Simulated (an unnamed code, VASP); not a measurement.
# Cross-check of MoRu (random alloy of the hcp Ru-Mo line, x = 0.5) between VASP and the unnamed code, part 2 of 2

Wanted: the spread between two codes on one cell, functional and k mesh. The cell is taken from a series of runs on this material, whose earlier steps may have relaxed, scaled, displaced or heated it; both programs get it as it stands.

VASP 6.6.1 and the unnamed code.

So far. Step 2 (VASP: single point, PBE): The run ends at a pressure of 4.24 GPa, with forces up to 1.8 eV/Å.

### Step 3. The unnamed code: single point, PBE

Level of this step: the unnamed code beside VASP: Kohn-Sham DFT, plane waves, PBE (unnamed code).

The unnamed code runs on its default PAW (the set named soft_2) files.

The same cell, functional, mesh and smearing now go to the unnamed code, which takes its cutoff from its data sets.

Contents of input.yaml:

```yaml
crystal:
  lattice:
    - [11.01, 0.0, 0.0]
    - [-5.505, 9.53494, 0.0]
    - [0.0, 0.0, 8.88]
  atoms:
    - { symbol: Mo, position: [0.00231, 0.99872, 0.99881] }
    - { symbol: Mo, position: [0.08229, 0.16848, 0.24482] }
    - { symbol: Ru, position: [0.00237, 0.9984, 0.50072] }
    - { symbol: Mo, position: [0.08441, 0.16973, 0.74536] }
    - { symbol: Mo, position: [0.99901, 0.24919, 0.00255] }
    - { symbol: Ru, position: [0.08115, 0.4163, 0.24802] }
    - { symbol: Mo, position: [0.00069, 0.25122, 0.49752] }
    - { symbol: Mo, position: [0.08636, 0.41856, 0.75113] }
    - { symbol: Ru, position: [0.00092, 0.49857, 0.99972] }
    - { symbol: Ru, position: [0.08135, 0.6661, 0.25119] }
    - { symbol: Ru, position: [0.99833, 0.49917, 0.49845] }
    - { symbol: Mo, position: [0.08109, 0.66526, 0.74997] }
    - { symbol: Ru, position: [0.99822, 0.75049, 0.00374] }
    - { symbol: Mo, position: [0.08448, 0.91626, 0.248] }
    - { symbol: Ru, position: [0.00042, 0.75355, 0.50011] }
    - { symbol: Ru, position: [0.08238, 0.91707, 0.75473] }
    - { symbol: Ru, position: [0.25087, 0.00129, 0.00068] }
    - { symbol: Ru, position: [0.3315, 0.16427, 0.24921] }
    - { symbol: Mo, position: [0.25024, 0.00123, 0.50189] }
    - { symbol: Mo, position: [0.33532, 0.16727, 0.75199] }
    - { symbol: Ru, position: [0.24994, 0.25263, 0.00116] }
    - { symbol: Mo, position: [0.3333, 0.41769, 0.24983] }
    - { symbol: Ru, position: [0.25365, 0.25319, 0.50492] }
    - { symbol: Mo, position: [0.32928, 0.41364, 0.74886] }
    - { symbol: Mo, position: [0.25121, 0.50184, 0.00071] }
    - { symbol: Ru, position: [0.32934, 0.66602, 0.25186] }
    - { symbol: Ru, position: [0.25122, 0.5016, 0.4995] }
    - { symbol: Mo, position: [0.33316, 0.66706, 0.75092] }
    - { symbol: Mo, position: [0.25049, 0.75025, 0.99849] }
    - { symbol: Ru, position: [0.33415, 0.91692, 0.25254] }
    - { symbol: Mo, position: [0.25237, 0.75039, 0.49915] }
    - { symbol: Ru, position: [0.33262, 0.91755, 0.75017] }
    - { symbol: Ru, position: [0.49942, 9.0e-05, 0.9986] }
    - { symbol: Ru, position: [0.58413, 0.16573, 0.25276] }
    - { symbol: Ru, position: [0.50136, 0.00125, 0.49753] }
    - { symbol: Ru, position: [0.58442, 0.16822, 0.74785] }
    - { symbol: Mo, position: [0.49955, 0.25007, 0.99691] }
    - { symbol: Ru, position: [0.58479, 0.41844, 0.24806] }
    - { symbol: Ru, position: [0.49926, 0.24725, 0.49991] }
    - { symbol: Ru, position: [0.58157, 0.41902, 0.75092] }
    - { symbol: Mo, position: [0.49914, 0.49837, 0.00287] }
    - { symbol: Ru, position: [0.58496, 0.66277, 0.25278] }
    - { symbol: Mo, position: [0.50331, 0.50071, 0.4973] }
    - { symbol: Mo, position: [0.58471, 0.66629, 0.74864] }
    - { symbol: Mo, position: [0.49834, 0.75115, 0.00179] }
    - { symbol: Ru, position: [0.58275, 0.91776, 0.24742] }
    - { symbol: Ru, position: [0.50151, 0.7501, 0.49958] }
    - { symbol: Mo, position: [0.58406, 0.91849, 0.75169] }
    - { symbol: Mo, position: [0.75111, 0.00029, 0.00018] }
    - { symbol: Mo, position: [0.8347, 0.16715, 0.25154] }
    - { symbol: Mo, position: [0.74688, 0.99489, 0.50234] }
    - { symbol: Mo, position: [0.83777, 0.16759, 0.74977] }
    - { symbol: Mo, position: [0.74963, 0.24975, 4.0e-05] }
    - { symbol: Mo, position: [0.83075, 0.41558, 0.24775] }
    - { symbol: Mo, position: [0.75014, 0.24938, 0.50112] }
    - { symbol: Ru, position: [0.83405, 0.41874, 0.75048] }
    - { symbol: Ru, position: [0.75199, 0.49602, 0.99854] }
    - { symbol: Ru, position: [0.83762, 0.67197, 0.24944] }
    - { symbol: Mo, position: [0.74984, 0.49953, 0.503] }
    - { symbol: Mo, position: [0.83352, 0.66809, 0.74928] }
    - { symbol: Ru, position: [0.74802, 0.75066, 0.00113] }
    - { symbol: Ru, position: [0.83557, 0.91643, 0.24861] }
    - { symbol: Ru, position: [0.75127, 0.7505, 0.50063] }
    - { symbol: Mo, position: [0.83442, 0.9191, 0.75083] }
kpoints:
  mp_grid: { grid: [2, 2, 2] }
hamiltonian:
  xc: pbe
scf:
  occupations: { method: fermi_dirac, width: 0.1 }
output:
  forces: true
```

Command:

```
> dft run input.yaml --threads 6 --pin off --max-ram 76800MiB --backend cuda --events-out ev --progress --plain --runs-dir out
```

Numbers of over 12 decimals in the logs are rounded to 6 here.

Log:

```text
Engine: dft, x86_64-unknown-linux-gnu
Pseudopotentials: kind: paw
Pseudopotential: Mo, paw, valence charge 14, recommended cutoff 420 eV (normal), Mo.paw
Pseudopotential: Ru, paw, valence charge 16, recommended cutoff 420 eV (normal), Ru.paw
Functional definition: PBE
  parameter kappa = 0.804
  parameter beta = 0.066725
  exchange = pbe_x(kappa = kappa, mu = beta*pi^2/3)
  correlation = pbe_c(beta = beta)
concurrent solve slots: 4 of 6 are kept, ahead of what memory takes: no pass of the eigensolver takes more rounds on 4
device memory: the entry about to start is reckoned to put 14.9 GiB on a device that reports 78.6 GiB free
GPU FFT provider: cuFFT
GPU libraries: cuBLAS 13.8.2, cuFFT 12.4.0, cuSOLVER 12.3.4
Crystal: 64 atoms, lattice volume = 932.220 Å³
Basis set: ecut = 420 eV, 18221 PW (Γ), exchange–correlation on 150×150×120 points (8 copies of the dense FFT grid, shifted against one another)
Bands: 576, of which v1, the nominal top of the filled ones, is band 480 counted from 1 (479 counted from 0)
Symmetry: 1 space group operations
Space group: P1 (ITA 1), of the structure as read, at distance tolerance 9.8e-5 Å
k-points: 8
Non-local potential: Mo, projectors of the file, l = 0: 3, l = 1: 2, l = 2: 2, l = 3: 1
Non-local potential: Ru, projectors of the file, l = 0: 3, l = 1: 2, l = 2: 2, l = 3: 1
PAW form: soft (Blöchl's): semilocal exchange-correlation on the pseudo side does not see the compensation charge
PAW one-centre angular grid: Mo, 590 points (default); XC on 64 Gauss nodes
PAW one-centre angular grid: Ru, 590 points (default); XC on 64 Gauss nodes
Initial density: superposition of atomic densities (neutral atoms: chi_scale 0, normalization atom), corrected by the library's trained network
Initial wavefunctions: pseudopotential atomic-orbital guess
GPU buffer pool allocated for 337500 grid points (all kernels)
GPU transforms: local potential and band sums: pruned to the plane-wave sphere, on 75×75×60
Functional: x = pbe(κ = 0.804, μ = 0.219515), c = pbe(β = 0.066725)
SCF iter   1: F=—  HF=-346704.080883 eV  |F-HF|=—  |Δ(HF+E_count)|=         —  Δρ=9.68e-3  dr2=2.08e0  ethr=1.77e-3  ⟨swp⟩=5.0  Hψ=14115  notcnv=0
preconditioner: auto → Kerker (q_TF=auto, 2.742 Å⁻¹)  [metal: Δε(μ)=0.006 eV  Ē_g=4.356 eV  σ=0.100 eV  W_gap=0.02  n_scr=306 (ndim 8)  ℏωp=25.7 eV  f_vac=0.000  D(μ)=67.24/eV (n_scr^D=742)]
SCF iter   2: F=—  HF=-346704.026968 eV  |F-HF|=—  |Δ(HF+E_count)|=   5.39e-2  Δρ=5.30e-3  dr2=6.38e-1  ethr=2.17e-4  ⟨swp⟩=1.0  Hψ=5304  notcnv=0
SCF iter   3: F=—  HF=-346704.005606 eV  |F-HF|=—  |Δ(HF+E_count)|=   2.14e-2  Δρ=7.42e-4  dr2=9.22e-3  ethr=6.64e-5  ⟨swp⟩=1.0  Hψ=4597  notcnv=0
SCF iter   4: F=—  HF=-346704.007499 eV  |F-HF|=—  |Δ(HF+E_count)|=   1.89e-3  Δρ=1.48e-4  dr2=2.92e-4  ethr=9.60e-7  ⟨swp⟩=2.6  Hψ=8421  notcnv=0
SCF iter   5: F=—  HF=-346704.002910 eV  |F-HF|=—  |Δ(HF+E_count)|=   4.59e-3  Δρ=4.34e-5  dr2=3.41e-5  ethr=3.04e-8  ⟨swp⟩=2.4  Hψ=7452  notcnv=0
SCF iter   6: F=—  HF=-346704.004749 eV  |F-HF|=—  |Δ(HF+E_count)|=   1.84e-3  Δρ=1.41e-5  dr2=2.57e-6  ethr=3.55e-9  ⟨swp⟩=2.0  Hψ=5860  notcnv=0
SCF iter   7: F=—  HF=-346704.004749 eV  |F-HF|=—  |Δ(HF+E_count)|=   2.09e-7  Δρ=2.97e-6  dr2=1.25e-7  ethr=2.67e-10  ⟨swp⟩=2.5  Hψ=8589  notcnv=0
SCF iter   8: F=-346704.004749 eV  HF=-346704.004749 eV  |F-HF|=3.26e-9  |Δ(HF+E_count)|=   7.68e-9  Δρ=5.83e-7  dr2=5.44e-9  ethr=1.04e-11  ⟨swp⟩=3.0  Hψ=12282  notcnv=0
SCF 1 converged in 8 iterations: F = -346704.004749 eV  dr2 = 5.44e-9
  greatest PAW one-centre occupation: 0.998 electrons in one spin orbital (limit 2), on the Mo atom at site 51 (counted from 0), in its partial waves of l = 0
SCF converged after 8 iterations
Free energy (F): -346704.004749 eV
Harris-Foulkes:  -346704.004749 eV  (|F-HF|=3.26e-9)
Internal energy: -346701.788471 eV  (E = F + TS)
E sigma→0 (E₀):  -346702.896610 eV
Entropy (-TS):   -2.216278 eV (-34.629 meV/atom)
Fermi energy:    21.989478 eV
--- Per-component energies (eV) ---
  E_band       = -3480.397569
  E_kinetic    = 30631.105881
  E_local      = -67141.824992  (includes V_loc(G=0)·N_el)
  E_nonlocal   = 15568.657703
  E_hartree    = 22092.330520
  E_xc         = -11984.713602
  E_vxc        = -15004.602270  (∫ρ·V_xc dr)
  E_paw        = -213195.518337  (= ΣΔE_a)
  E_vpaw       = -11718.390773  (= ΣTr[D̂ρ^β])
  E_aug_tail   = -0.004223  (compensation charges beyond the density's cutoff)
  E_ewald      = -122671.821422
  E_smearing   = -2.216278  (= −TS)
  E_closure    = 0.000000  (closes the sum)
  Σ components = -346704.004749   (vs F -346704.004749, Δ=0.00e0)
--- Forces (eV/Å), atoms counted from 1 ---
  atom   1  Mo     0.35998800    -0.56064596     0.03826662
  atom   2  Mo     0.47707591    -0.65975808     0.97307589
  atom   3  Ru    -0.23813202     0.23549175    -0.01097538
  atom   4  Mo     0.38710290    -0.89653920    -0.30692360
  atom   5  Mo     0.11281758     0.51228501     0.47529862
  atom   6  Ru     0.09403308     0.74416854     0.49209830
  atom   7  Mo     0.68567030     0.69032420    -0.69767513
  atom   8  Mo    -1.23980875     0.54027871    -0.67034084
  atom   9  Ru    -0.44895809     0.33430701     0.27250882
  atom  10  Ru     0.12816859     0.27699556    -0.01785514
  atom  11  Ru     0.07392618     0.30815725    -0.04188406
  atom  12  Mo    -0.41615431     0.03409925    -0.29319437
  atom  13  Ru     0.15072075    -0.20565097     0.05907065
  atom  14  Mo     0.44770593    -0.45323145    -0.02885678
  atom  15  Ru     0.30321978    -0.33589045    -0.20797464
  atom  16  Ru     0.76261553    -0.08741989    -0.41027233
  atom  17  Ru    -0.08793410    -0.23444497     0.02663830
  atom  18  Ru     0.32842175     0.45046355     0.08027003
  atom  19  Mo    -0.33191415     0.10989098     0.02397603
  atom  20  Mo     0.51747558    -0.34227490    -0.20396540
  atom  21  Ru     0.62059878    -0.53160964     0.19223253
  atom  22  Mo     0.00834856     0.31405408     0.40713928
  atom  23  Ru    -0.13061554    -0.39597552    -0.65999013
  atom  24  Mo     0.77651381     0.09884921    -0.58945765
[...]
atom  57  Ru    -0.39681505     0.93797926     0.23463677
  atom  58  Ru    -0.51014682    -0.61446410    -0.15455071
  atom  59  Mo     0.25685220     0.55326840    -0.35482963
  atom  60  Mo     0.17602797    -0.27364489     0.69999371
  atom  61  Ru     0.76375544    -0.38526968     0.65247549
  atom  62  Ru    -0.35041399     0.00557056     0.19656122
  atom  63  Ru     0.18099275    -0.00445210    -0.60760020
  atom  64  Mo     0.64147900    -0.07857700    -0.50405647
  max |Σ_I F_I| component: 5.79e-6 eV/Å
```

Elapsed: 3.8 s, on 1 × NVIDIA H100 80GB HBM3 with 6 threads of AMD EPYC 7R13 (Zen 3), shared host; peak memory 1.3 GiB.

### Step 4. Side by side

Known differences besides the potentials themselves: the data sets hold 960 valence electrons in the unnamed code (on its default PAW (the set named soft_2) files) and 896 in VASP; the cutoff is 420 eV in the unnamed code and 400 eV in VASP (PREC = Accurate, projectors in real space). Total energies have different zeros and are not compared.

Forces on 8 of the 64 atoms, those with the largest forces and the largest differences (eV/Å; atoms numbered as in POSCAR):

```tsv
atom	unnamed code x, y, z	VASP x, y, z
Mo2	0.477, -0.660, 0.973	0.489, -0.664, 0.984
Mo6	-1.240, 0.540, -0.670	-1.253, 0.546, -0.678
Mo15	-1.060, 0.715, 1.259	-1.074, 0.727, 1.271
Mo21	0.677, -0.067, 1.496	0.684, -0.064, 1.512
Mo22	-1.434, 0.434, -0.561	-1.451, 0.439, -0.566
Mo23	-0.117, -0.494, 1.379	-0.121, -0.502, 1.390
Mo25	0.042, -0.426, -1.154	0.044, -0.437, -1.170
Ru34	0.094, 0.744, 0.492	0.091, 0.764, 0.498
```

The forces differ by 7.3 meV/Å r.m.s., which is 1.5 % of the r.m.s. force of 0.494 eV/Å (both taken over all components).

### Step 5. Summary of results

```json
{"r.m.s. force difference (single point, PBE)": "1.5 % of the r.m.s. force"}
```

**Reading.** The r.m.s. force difference is 1.5 % of the r.m.s. force (single point, PBE), within the 3 % picked in this series as the mark of a large difference. The data sets hold unlike numbers of valence electrons (960 in the unnamed code and 896 in VASP), so part of the differences may come from the potentials. Such differences can come from data sets, numerical settings and the points named under the comparisons, not from the functional's error against experiment.

[Lines on the potential files, build, host, timing and source positions are cut from VASP's logs without a mark.]

[Logs are printed without paths, hosts, clocks, repeated set-up lines and the standing remarks that a program may print on its own settings, such as how far it seeks lower states.]

[Hosts, paths, dates, database ids (printed as entryN), source tags and the programs' standing remarks are cut or masked in the printed files.]

[VASP runs that did not converge can be left out without a line of their own.]
